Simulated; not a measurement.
An input for a plane-wave PAW code:

```yaml
crystal:
  lattice:
    - [0.0, 1.8154809678, 1.8154809678]
    - [1.8154809678, 0.0, 1.8154809678]
    - [1.8154809678, 1.8154809678, 0.0]
  atoms:
    - { symbol: Cu, position: [0.0, 0.0, 0.0] }
basis:
  ecutwfc: 500
  ecutrho_ratio: 4
kpoints:
  mp_grid: { grid: [20, 20, 20] }
hamiltonian:
  xc: r2scan
scf:
  occupations: { method: gaussian, width: 0.05 }
output:
  forces: true
  stress: true
  eigenvalues: true
```

Task: Before reading the output: what should come out?

Result: Pressure -6.6 GPa, gap on the mesh zero (metallic) (r²SCAN, scalar-relativistic).

What the program printed, in part:

```
Pseudopotentials: kind: paw
Pseudopotential: Cu, paw, valence charge 19, recommended cutoff 500 eV (meta_gga), Cu.paw
Crystal: 1 atoms, lattice volume = 11.968 Å³
Basis set: ecut = 500 eV, 307 PW (Γ), exchange–correlation on 80×80×80 points (64 copies of the dense FFT grid, shifted against one another)
Bands: 14, of which v1, the nominal top of the filled ones, is band 10 counted from 1 (9 counted from 0)
Symmetry: 48 space group operations
Space group: Fm-3m (ITA 225), of the structure as read, at distance tolerance 2.3e-5 Å
k-points: 256 of 8000
Initial density: superposition of atomic densities (neutral atoms: chi_scale 0, normalization atom), corrected by the library's trained network
Initial wavefunctions: pseudopotential atomic-orbital guess
Functional: x = r2scan, c = r2scan; τ floored in thin density (d = 2e-4 eV/Å³)
```

SCF trace (energy estimate counted from the last row):
```tsv
iteration	ΔE (eV)	density residual (eV)
1	-0.020	1.09e-1
2	-0.034	1.12e-1
3	-6.2e-05	4.20e-4
4	2.0e-06	4.78e-5
5	3.0e-06	1.77e-6
6	0.000	1.27e-8
```

```
SCF 1 converged in 6 iterations: F = -6631.227680 eV  dr2 = 1.27e-8
SCF converged after 6 iterations
Free energy (F): -6631.227680 eV
E sigma→0 (E₀):  -6631.227548 eV
Entropy (-TS):   -0.000264 eV (-0.264 meV/atom)
Fermi energy:    16.239150 eV
--- Forces (eV/Å), atoms counted from 1 ---
  atom   1  Cu     0.00000000     0.00000000     0.00000000
--- Stress (GPa, compression-positive) ---
       -6.569089       0.000000       0.000000
        0.000000      -6.569089       0.000000
        0.000000       0.000000      -6.569089
  P = ⅓ Tr σ = -6.5691 GPa (-65.691 kbar)
```

Absolute energies hang on the potentials; compare differences alone.

Of two timed runs behind this (r2SCAN single point), the shorter took 4.5 s of wall time and the longer 18 s, on 2 threads (processor not recorded). The program was a development build.
